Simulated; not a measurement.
The calculation used DFT PBE, scalar-relativistic, plane waves, PAW. All cells share a 420 eV cutoff and Γ-centred k meshes spaced about 0.3 Å⁻¹ or finer (0.25 for metals, 2π included). No spin polarisation.

All energies are static (0 K, no zero-point motion).

Two forms of Sc2AlN2 were relaxed alike.

A.

```
CELL_PARAMETERS angstrom
-1.60194 1.60194 6.09576
1.60194 -1.60194 6.09576
1.60194 1.60194 -6.09576
ATOMIC_POSITIONS crystal
Sc 0.66076 0.66076 0.00000
Sc 0.33924 0.33924 0.00000
Al 0.00000 0.00000 0.00000
N 0.83959 0.83959 0.00000
N 0.16041 0.16041 0.00000
```

B.

```
CELL_PARAMETERS angstrom
3.11562 0.00000 0.00000
-1.55781 2.69821 0.00000
0.00000 0.00000 7.57867
ATOMIC_POSITIONS crystal
Sc 0.33333 0.66667 0.61872
Sc 0.00000 0.00000 0.95042
Al 0.33333 0.66667 0.27358
N 0.00000 0.00000 0.40666
N 0.66667 0.33333 0.78314
```

Task: Which is lower in energy, and by how much?

Result: A is lower, by 129 meV/atom. A has space group I4/mmm (No. 139), 12.5 Å³/atom and no gap on its mesh; B has space group P3m1 (No. 156), 12.7 Å³/atom and no gap. Counting N atoms around Al and Sc (those within 1.25 times the shortest such distance or 1.15 times the sum of covalent radii; a plus sign parts nearer from farther groups; a slash parts the counts of unlike sites), A has Sc 5, Al 2 and B has Sc 3/3+3, Al 3. In A, around Sc lie 5 N at 2.18–2.27 Å and 4 Al at 3.00 Å; around Al lie 2 N at 1.96 Å and 8 Sc at 3.00 Å; N is surrounded by 1 Al at 1.96 Å and 5 Sc at 2.18–2.27 Å. In B, Sc on its first site is surrounded by 3 N at 2.19 Å, 3 N at 2.41 Å, 1 Al at 2.62 Å and 9 Sc at 3.09–3.12 Å; Al has 3 N at 2.06 Å, 1 Sc at 2.62 Å and 3 Sc at 3.04 Å; around N on its first site lie 3 Al at 2.06 Å and 3 Sc at 2.41 Å; 2 more sites not described. Both come from trial cells of a structure search.

Trial moments fell under 0.15 μB along the way in I4/mmm and P3m1; another start might hold them. With atoms moved at random, A came back. B had no clear such test and can be a saddle point.

Cost: one of the runs behind this, the PBE phonon run, took 3.9 min of wall time on 3 threads of Intel Xeon at 2.7 GHz, with a peak memory of 2.4 GiB. Launch command: `dft run input.yaml --threads 3 --pin off --max-ram 7680MiB --backend cpu --events-out ev --progress --plain --runs-dir out`. The host was shared, and the program was a development build.
